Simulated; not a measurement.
**In3GaP4 and its competing phases**

Computed with DFT PBE, scalar-relativistic, plane waves, PAW. Settings: cutoff 420 eV, Γ-centred meshes spaced at most about 0.3 Å⁻¹ (2π included), Gaussian smearing. No spin polarisation.

The zero of energy is the elements' standard structures at the same level; no fitted shifts are applied. The references include black phosphorus.

All energies are static (0 K, no zero-point motion). The reference form of P is held partly by dispersion forces, which this level lacks.

The competitors are the elements and 6 reference phases of this chemical system (from databases or known types: GaP, In3Ga, InGa, InGaP2, InP, InP3), relaxed at the same level; other known phases may be missing.

The candidate was reached from: In and Ga ordered on zinc blende sites.

```cif
data_structure
_symmetry_space_group_name_H-M 'P 1'
_symmetry_Int_Tables_number 1
_cell_length_a 5.8462
_cell_length_b 5.8462
_cell_length_c 5.8462
_cell_angle_alpha 90.000
_cell_angle_beta 90.000
_cell_angle_gamma 90.000
_cell_volume 199.81
loop_
_atom_site_label
_atom_site_type_symbol
_atom_site_fract_x
_atom_site_fract_y
_atom_site_fract_z
_atom_site_occupancy
In1 In 0.50000 0.00000 0.50000 1
In2 In 0.50000 0.50000 0.00000 1
In3 In 0.00000 0.50000 0.50000 1
Ga1 Ga 0.00000 0.00000 0.00000 1
P1 P 0.23903 0.76097 0.76097 1
P2 P 0.23903 0.23903 0.23903 1
P3 P 0.76097 0.76097 0.23903 1
P4 P 0.76097 0.23903 0.76097 1
```

The lowest competing mixture at this composition:

```tsv
phase	space group	source	share of atoms	ΔE_f (eV/atom)
GaP	F-43m (No. 216)	Materials Project	0.2500	-0.432
InP	F-43m (No. 216)	Materials Project	0.7500	-0.245
```

**Question.** What are the hull's energy here, the candidate's formation energy and its margin?

**Answer.** The hull lies at -0.292 eV/atom, the weighted sum of the last column. The candidate has -0.275 eV/atom, which is 17 meV/atom above it (16 meV/atom from unrounded values). The candidate matches no cell in the subsets of the Crystallography Open Database and the Materials Project at hand. Such a margin is small enough for a metastable phase. Whether it is a true minimum wasn't tested by phonons.
